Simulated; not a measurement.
# Equation of state of lead, diamond

These are results of DFT, r2SCAN, plane waves (500 eV) with PAW, scalar-relativistic, not measurements. (PAW data from PBE, frozen cores regenerated.)

The cell is scaled uniformly from the relaxed one, with fractional coordinates and shape fixed. Energies are extrapolated to zero smearing, pressures are those at the given smearing. Magnetic state: spin not included.

| V (Å³/atom) | E − E₀ (meV/atom) | P (GPa) |
| --- | --- | --- |
| 36.975 | 70.4 | 5.17 |
| 38.656 | 28.2 | 3.02 |
| 40.337 | 6.2 | 1.33 |
| 42.017 | 0.0 | -0.01 |
| 43.698 | 6.4 | -1.08 |
| 45.379 | 22.8 | -1.92 |
| 47.059 | 47.1 | -2.59 |

Fit a third-order Birch-Murnaghan equation.

V₀ = 41.94 Å³/atom, B₀ = 30 GPa, B₀′ = 4.8.

Run times: 7 timed runs behind this (r2SCAN equation of state) needed 8.2 to 16 s of wall time each (median 11 s), on one thread of Intel Xeon Platinum 8259CL (Skylake/Cascade Lake). Shared hosts; development build.
